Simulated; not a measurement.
Input

```yaml
crystal:
  lattice:
    - [-1.6244950735, 1.6244950735, 1.6244950735]
    - [1.6244950735, -1.6244950735, 1.6244950735]
    - [1.6244950735, 1.6244950735, -1.6244950735]
  atoms:
    - { symbol: Ag, position: [0.0, 0.0, 0.0] }
hamiltonian:
  xc: revpbe
  pseudopotentials:
    kind: paw
    paw:
      Ag: "pseudopotentials/Ag.paw"
basis:
  ecutwfc: 420
  fft_grid_basis: typed
kpoints:
  mp_grid: { grid: [15, 15, 15], shift: [0, 0, 0] }
magnetization:
  spin_polarized: false
scf:
  occupations: { method: fermi_dirac, width: 0.1 }
  lower_state_search: "off"
output:
  stress: true
```

Output

```
Engine: dft, aarch64-unknown-linux-gnu
Pseudopotentials: kind: paw
Pseudopotential: Ag, paw, valence charge 19, recommended cutoff 420 eV (normal) 
Functional definition: revPBE
  parameter kappa = 1.245
  parameter beta = 0.06672455060314922
  exchange = pbe_x(kappa = kappa, mu = beta*pi^2/3)
  correlation = pbe_c(beta = beta)
Crystal: 1 atoms, lattice volume = 17.148 Å³
Basis set: ecut = 420 eV, 321 PW (Γ)
Bands: 14, of which v1, the nominal top of the filled ones, is band 10 counted from 1 (9 counted from 0)
Symmetry: 48 space group operations
Space group: Im-3m (ITA 229), of the structure as read, at distance tolerance 2.6e-5 Å
k-points: 120 of 3375
Non-local potential: Ag, projectors of the file, l = 0: 3, l = 1: 2, l = 2: 2, l = 3: 1
PAW form: soft (Blöchl's): semilocal exchange-correlation on the pseudo side does not see the compensation charge
PAW frozen core: Ag, regenerated for the run's functional, and the local potential with it (the file was generated under x = pbe(κ = 0.804, μ = 0.2195149727645171), c = pbe(β = 0.06672455060314922))
PAW one-centre angular grid: Ag, 590 points (default); XC on 64 Gauss nodes
Initial density: superposition of atomic densities (neutral atoms: chi_scale 0, normalization atom), corrected by the library's trained network
Initial wavefunctions: pseudopotential atomic-orbital guess
Functional: x = revpbe(κ = 1.245, μ = 0.2195149727645171), c = pbe(β = 0.06672455060314922)
SCF iter   1: F=—  HF=-7596.186009 eV  |F-HF|=—  |Δ(HF+E_count)|=         —  Δρ=3.60e-3  dr2=2.05e-3  ethr=1.77e-3  ⟨swp⟩=4.6  Hψ=8213  notcnv=0
SCF iter   2: F=—  HF=-7596.185703 eV  |F-HF|=—  |Δ(HF+E_count)|=   3.05e-4  Δρ=1.20e-3  dr2=1.83e-4  ethr=1.08e-5  ⟨swp⟩=1.7  Hψ=2986  notcnv=0
SCF iter   3: F=—  HF=-7596.185699 eV  |F-HF|=—  |Δ(HF+E_count)|=   4.31e-6  Δρ=4.89e-4  dr2=2.01e-5  ethr=9.65e-7  ⟨swp⟩=1.7  Hψ=2089  notcnv=0
SCF iter   4: F=—  HF=-7596.185695 eV  |F-HF|=—  |Δ(HF+E_count)|=   3.94e-6  Δρ=6.68e-5  dr2=3.28e-7  ethr=1.06e-7  ⟨swp⟩=2.6  Hψ=2783  notcnv=0
iter 5 did not close the SCF: its close was put off for the readings that it lacked (scf_convergence_deferred on its scf_iter line)
SCF iter   5: F=-7596.185695 eV  HF=-7596.185695 eV  |F-HF|=1.10e-8  |Δ(HF+E_count)|=   1.44e-7  Δρ=1.39e-5  dr2=3.13e-8  ethr=1.73e-9  ⟨swp⟩=2.5  Hψ=2821  notcnv=0
SCF iter   6: F=-7596.185695 eV  HF=-7596.185695 eV  |F-HF|=4.21e-10  |Δ(HF+E_count)|=   2.26e-9  Δρ=1.89e-6  dr2=3.10e-10  ethr=1.65e-10  ⟨swp⟩=2.1  Hψ=5223  notcnv=0
SCF 1 converged in 6 iterations: F = -7596.185695 eV  dr2 = 3.10e-10
SCF converged after 6 iterations
Free energy (F): -7596.185695 eV
Harris-Foulkes:  -7596.185695 eV  (|F-HF|=4.21e-10)
Internal energy: -7596.176567 eV  (E = F + TS)
E sigma→0 (E₀):  -7596.181131 eV
Entropy (-TS):   -0.009128 eV (-9.128 meV/atom)
Fermi energy:    17.372745 eV
--- Per-component energies (eV) ---
  E_band       = -234.509004
  E_kinetic    = 527.676503
  E_local      = -2202.530371  (includes V_loc(G=0)·N_el)
  E_nonlocal   = 79.253698
  E_hartree    = 1003.696824
  E_xc         = -185.241405
  E_vxc        = -235.117236  (∫ρ·V_xc dr)
  E_paw        = -3907.628763  (= ΣΔE_a)
  E_vpaw       = -411.185340  (= ΣTr[D̂ρ^β])
  E_aug_tail   = 0.000318  (compensation charges beyond the density's cutoff)
  E_ewald      = -2911.323912
  E_core_change = -0.079459  (= ΣΔE_core)
  E_smearing   = -0.009128  (= −TS)
  E_closure    = -0.000000  (closes the sum)
  Σ components = -7596.185695   (vs F -7596.185695, Δ=0.00e0)
--- Stress (GPa, compression-positive) ---
        7.735793       0.000000       0.000000
       -0.000000       7.735793       0.000000
        0.000000      -0.000000       7.735793
  P = ⅓ Tr σ = 7.7358 GPa (77.358 kbar)
```

The revPBE equation of state behind this needed 0.86 s of wall time on 2 threads (processor not recorded). The program was a development build.
